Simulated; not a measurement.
Computed with DFT PBE, scalar-relativistic, plane waves, PAW, and for the lanthanide a 4f-in-core norm-conserving potential. Cutoff 660 eV, Γ-centred meshes of about 0.25 Å⁻¹ or finer for metals and 0.3 Å⁻¹ for insulators (2π included), Gaussian smearing. No spin polarisation.

All energies are static (0 K, no zero-point motion).

Two relaxed structures of CaNdAu3:

A.

Space group Cmmm (No. 65). a = 5.667 Å, b = 8.704 Å, c = 5.882 Å, α = 90.00°, β = 90.00°, γ = 90.00°
| atom | site | symmetry | x | y | z |
| --- | --- | --- | --- | --- | --- |
| Ca | 2a | mmm | 0.0000 | 0.0000 | 0.0000 |
| Nd | 2c | mmm | 0.5000 | 0.0000 | 0.5000 |
| Au | 4j | m2m | 0.5000 | 0.3394 | 0.5000 |
| Au | 2b | mmm | 0.5000 | 0.0000 | 0.0000 |

B.

Space group P4mm (No. 99). a = 4.321 Å, b = 4.321 Å, c = 7.264 Å, α = 90.00°, β = 90.00°, γ = 90.00°
| atom | site | symmetry | x | y | z |
| --- | --- | --- | --- | --- | --- |
| Ca | 1b | 4mm | 0.5000 | 0.5000 | 0.6513 |
| Nd | 1a | 4mm | 0.0000 | 0.0000 | 0.0547 |
| Au | 1b | 4mm | 0.5000 | 0.5000 | 0.0601 |
| Au | 2c | 2mm. | 0.0000 | 0.5000 | 0.3600 |

Problem. Which is lower in energy, and by how much?

Solution. B is lower, by 28 meV/atom. A has space group Cmmm (No. 65), 29.0 Å³/atom and no gap on its mesh; B has space group P4mm (No. 99), 27.1 Å³/atom and no gap. Counting all near atoms (those within 1.25 times the shortest distance at each site; a plus sign parts nearer from farther groups; a slash parts the counts of unlike sites), A has Ca 2+4, Nd 8, Au 4/8 and B has Ca 5, Nd 8, Au 9/10. The denser one is the lower, and pressure would at first widen the difference. Both come from trial cells of a structure search, whose lowest cell (P6_3/mmc, 25.2 Å³/atom) lies 136 meV/atom below the lower of the two.

The k mesh leaves some 4 meV/atom of noise in the energy of each metallic cell. Spin–orbit coupling, which can matter for Au, is left out. Cells relaxed within their symmetry can be saddle points. Some structure types and database cells were kept out of the candidates from the start, so a known form may be missing.

The lanthanide is trivalent by construction, without f bands, f moments or other valences.

Cost: 3 of the runs behind this (PBE cell relaxation; inputs of 5 to 10 atoms) needed 65 s to 4.7 min of wall time each, on one thread of Intel Xeon 6975P-C (Granite Rapids). Launch command: `dft run input.yaml --threads 1 --pin off --max-ram 2816MiB --backend cpu --events-out ev --progress --plain --runs-dir out`. The hosts were shared with other jobs. The program was a development build.
